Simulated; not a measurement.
Method: DFT PBE, scalar-relativistic, plane waves, PAW. The screen uses 420 eV, coarse Γ-centred meshes (up to 0.6 Å⁻¹ on the start cell), Gaussian smearing of 0.2 eV, tolerances of 0.08 eV/Å and 0.8 GPa and 16 steps at most, with the symmetry of each start kept. No spin polarisation. Energies are free energies per atom, good to about 0.1 eV/atom between metallic cells, end volumes are rough, and groups of ends are read at 0.1 Å.

Two trial cells of Li3YIr3Pd, not yet relaxed:

A.

```cif
data_structure
_symmetry_space_group_name_H-M 'P-62m'
_symmetry_Int_Tables_number 189
_cell_length_a 5.5161
_cell_length_b 5.5161
_cell_length_c 4.3106
_cell_angle_alpha 90.000
_cell_angle_beta 90.000
_cell_angle_gamma 120.000
_cell_volume 113.59
loop_
_atom_site_label
_atom_site_type_symbol
_atom_site_symmetry_multiplicity
_atom_site_Wyckoff_symbol
_atom_site_fract_x
_atom_site_fract_y
_atom_site_fract_z
_atom_site_occupancy
Li1 Li 3 g 0.61585 0.00000 0.50000 1
Y1 Y 1 a 0.00000 0.00000 0.00000 1
Pd1 Pd 1 b 0.00000 0.00000 0.50000 1
Ir1 Ir 3 f 0.41105 0.00000 0.00000 1
```

B.

```cif
data_structure
_symmetry_space_group_name_H-M 'Pm-3m'
_symmetry_Int_Tables_number 221
_cell_length_a 5.0049
_cell_length_b 5.0049
_cell_length_c 5.0049
_cell_angle_alpha 90.000
_cell_angle_beta 90.000
_cell_angle_gamma 90.000
_cell_volume 125.36
loop_
_atom_site_label
_atom_site_type_symbol
_atom_site_symmetry_multiplicity
_atom_site_Wyckoff_symbol
_atom_site_fract_x
_atom_site_fract_y
_atom_site_fract_z
_atom_site_occupancy
Li1 Li 3 d 0.50000 0.00000 0.00000 1
Y1 Y 1 b 0.50000 0.50000 0.50000 1
Pd1 Pd 1 a 0.00000 0.00000 0.00000 1
Ir1 Ir 3 c 0.00000 0.50000 0.50000 1
```

**Question.** Which is lower as given, and which after relaxing?

**Answer.** As given, B is lower by 0.36 eV/atom. Relaxed, A is lower by 0.57 eV/atom, so the order turns round. A goes from P-62m at 14.2 Å³/atom to P6/mmm at 17.2 Å³/atom and gains 1.00 eV/atom. B goes from Pm-3m at 15.7 Å³/atom to Pm-3m at 17.8 Å³/atom and gains 0.07 eV/atom. The closest pair in A goes from Li–Pd at 2.12 Å to Li–Ir and Y–Pd at 2.63 Å. The closest pair in B goes from Li–Ir, Li–Pd and Y–Ir at 2.50 Å to Li–Ir, Li–Pd and Y–Ir at 2.61 Å. At the end: counting all near atoms (those within 1.25 times the shortest distance at each site), A has Li 8, Y 8, Pd 8, Ir 8 and B has Li 6, Y 6, Pd 6, Ir 6. The lowest end among all the guesses of this search lies 0.28 eV/atom under the better of the two.

These runs have no spin–orbit coupling, which can matter for Ir.

Of two of the runs behind this (PBE cell relaxation; inputs of 8 atoms), the shorter took 6.4 s of wall time and the longer 48 s, on one thread of Intel Xeon 6975P-C (Granite Rapids). Launch command: `dft run input.yaml --threads 1 --pin off --max-ram 2560MiB --backend cpu --events-out ev --progress --plain --runs-dir out`. The hosts were shared with other jobs. The program was a development build.
